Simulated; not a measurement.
Base run

Input (lattice in Å, positions in fractions of it)
```yaml
crystal:
  lattice:
    - [0, 2.66, 2.66]
    - [2.66, 0, 2.66]
    - [2.66, 2.66, 0]
  atoms:
    - { symbol: La, position: [0, 0, 0] }
    - { symbol: "N", position: [0.5, 0.5, 0.5] }
kpoints:
  mp_grid: { grid: [6, 6, 6] }
hamiltonian:
  xc: r2scan
  pseudopotentials:
    kind: all_electron
    nuclear_model: point
    lapw: { basis_error: "0.25 meV" }
scf:
  occupations: { method: fermi_dirac, width: 0.02 }
  convergence: { dr2_threshold: "1e-9 eV" }
  max_iter: 300
output:
  forces: true
  stress: true
  eigenvalues: true
```

Computed with an electronic-structure code, r²SCAN, all-electron LAPW, point nucleus.

It gives a pressure of -0.95 GPa, with a gap of 0.24 eV on the mesh.

Problem. What changes with a first-order correction from the scalar-relativistic equation to Dirac's equation for the inner shells La 4p, La 4d and those below them?

Solution. The pressure rises by 0.02 GPa, the gap is unchanged to within 0.01 eV.

A gap read on the mesh is an upper bound of this method's gap, since the mesh can miss a band edge. Spin–orbit coupling is left out; with heavy elements it can shift the gap and split levels by tenths of an eV. Semilocal functionals give gaps that mostly lie well below measured ones.
